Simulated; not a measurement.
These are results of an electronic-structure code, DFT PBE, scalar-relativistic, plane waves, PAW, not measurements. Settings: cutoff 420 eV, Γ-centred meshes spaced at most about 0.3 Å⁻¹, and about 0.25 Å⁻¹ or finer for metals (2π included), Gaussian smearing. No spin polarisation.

Temperature and zero-point effects are left out.

Two forms of Ta₂NbO₄ were relaxed alike.

A.

```yaml
crystal:
  lattice:
    - [5.08310, 0.00000, 0.00000]
    - [0.00000, 2.80654, 0.00000]
    - [-1.10631, 0.00000, 5.67286]
  atoms:
    - { symbol: Ta, position: [0.50000, 0.00000, 0.00000] }
    - { symbol: Ta, position: [0.50000, 0.50000, 0.50000] }
    - { symbol: Nb, position: [0.00000, 0.50000, 0.00000] }
    - { symbol: O, position: [0.75692, 0.00000, 0.72564] }
    - { symbol: O, position: [0.73713, 0.50000, 0.25840] }
    - { symbol: O, position: [0.24308, 0.00000, 0.27436] }
    - { symbol: O, position: [0.26287, 0.50000, 0.74160] }
```

B.

```yaml
crystal:
  lattice:
    - [6.00853, 0.00000, 0.00000]
    - [0.00000, 2.82766, 2.83659]
    - [0.00000, -2.82766, 2.83659]
  atoms:
    - { symbol: Ta, position: [0.71679, 0.68291, 0.68291] }
    - { symbol: Ta, position: [0.28321, 0.68291, 0.68291] }
    - { symbol: Nb, position: [0.50000, 0.16162, 0.16162] }
    - { symbol: O, position: [0.26637, 0.18467, 0.70396] }
    - { symbol: O, position: [0.73363, 0.70396, 0.18467] }
    - { symbol: O, position: [0.26637, 0.70396, 0.18467] }
    - { symbol: O, position: [0.73363, 0.18467, 0.70396] }
```

Question: Which is lower in energy, and by how much?

Answer: They are level within the accuracy (2 meV/atom apart, with A the lower in these runs). A has space group P2/m (No. 10), 11.6 Å³/atom and no gap on its mesh; B has space group Amm2 (No. 38), 13.8 Å³/atom and no gap. Counting O atoms around Nb and Ta (those within 1.25 times the shortest such distance or 1.15 times the sum of covalent radii; a plus sign parts nearer from farther groups), A has Ta 6, Nb 6 and B has Ta 4, Nb 4+4. In A, around Ta on its first site lie 6 O at 2.23–2.24 Å, 2 Ta at 2.81 Å and 4 Nb at 2.90 Å; around Nb lie 6 O at 2.19–2.29 Å, 2 Nb at 2.81 Å, 4 Ta at 2.90 Å and 2 Ta at 3.46 Å; around O on its first site lie 3 Ta at 2.17–2.24 Å and 2 Nb at 2.29 Å; 2 more sites not described. In B, around Ta lie 4 O at 2.00–2.01 Å, 1 Ta at 2.61 Å and 4 Nb at 3.01–3.23 Å; Nb is surrounded by 4 O at 2.31 Å, 4 O at 2.59 Å and 8 Ta at 3.01–3.23 Å; around O lie 2 Ta at 2.00–2.01 Å, 1 Nb at 2.31 Å and 1 Nb at 2.59 Å. Both come from invented guesses. The lowest form computed isn't among them: it has space group Amm2 (No. 38), 16.0 Å³/atom and lies 34 meV/atom below the best shown.

For metals, differences of a few meV/atom aren't resolved. Spin–orbit coupling, which can matter for Ta, is left out. In P2/m, Amm2 an odd number of electrons in the primitive cell allows no gap without spin; a larger cell or a magnetic state could open one. A magnetic state wasn't ruled out in cells without spin, among them P2/m, Amm2. Cells relaxed within their symmetry can be saddle points. Some types were kept out of the candidates beforehand, so the set may lack a known form.
